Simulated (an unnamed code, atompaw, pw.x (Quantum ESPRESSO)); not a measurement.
# From atom to crystal: PAW (atompaw) potential for Mo

atompaw 4.2.0.5 input, output lines left out:

```
Mo 42
LDA-PW scalarrelativistic loggrid 1500 logderivrange -7 5 301
5 5 4 0 0 0
5 0 1
5 1 0
4 2 5
0 0 0
c
c
c
v
v
c
c
v
v
c
v
3
2.20 1.70 1.45 1.95
n
n
y
2.35
n
y
0.15
y
0.55
n
custom polynom vanderbiltortho sinc
4 0.5 ultrasoft
1.95
2.20
1.40
2.20
2.20
1.90
2.20
2.10
```

Crystal test: bcc Mo in pw.x 7.5, no spin, 15³ k-points, Fermi–Dirac smearing 0.01 Ry, cutoffs 60/600 Ry. The reference is all-electron LAPW (unnamed code) with the same functional, mesh and smearing; V0 and B0 come from Birch–Murnaghan fits to the pressures at five volumes. Errors are pseudo minus all-electron; Δ is the rms difference of the E(V) curves that follow from these fits, minima aligned, over ±6 % about the mean V0. Mesh and smearing are coarse, so the numbers serve the comparison and aren't converged zero-temperature values; the lattice is a test structure that the element need not adopt.

| V (Å³/atom) | P all-electron (GPa) | P pseudo (GPa) |
| --- | --- | --- |
| 14.314 | 16.92 | 15.16 |
| 14.690 | 8.05 | 6.34 |
| 15.067 | 0.24 | -1.41 |
| 15.444 | -6.63 | -8.22 |
| 15.820 | -12.67 | -14.19 |

All-electron: a0 = 3.113 Å (V0 = 15.08 Å³/atom), B0 = 291.6 GPa.

Pseudopotential: mean pressure error (GPa): -1.64; a0 (Å): 3.107; a0 error (%): -0.19; B0 error (%): +1.5; Δ (meV/atom): 5.4. The logarithmic derivative shows an extra or strongly shifted pseudo pole above the reference energy (d near 0.54 Ry).

Task: At the middle volume, how do free energy and pressure move when the wave cutoff is lowered (ecutrho held at 600 Ry)?

Result:

```
cutoff (Ry)  shift of F (meV/atom)  shift of P (GPa)
         27                 +190.5             -9.66
         36                  +86.9             +0.49
         48                  +27.3             -1.44
```

The 8 pw.x runs together took about 3 min on one core of a shared server CPU.
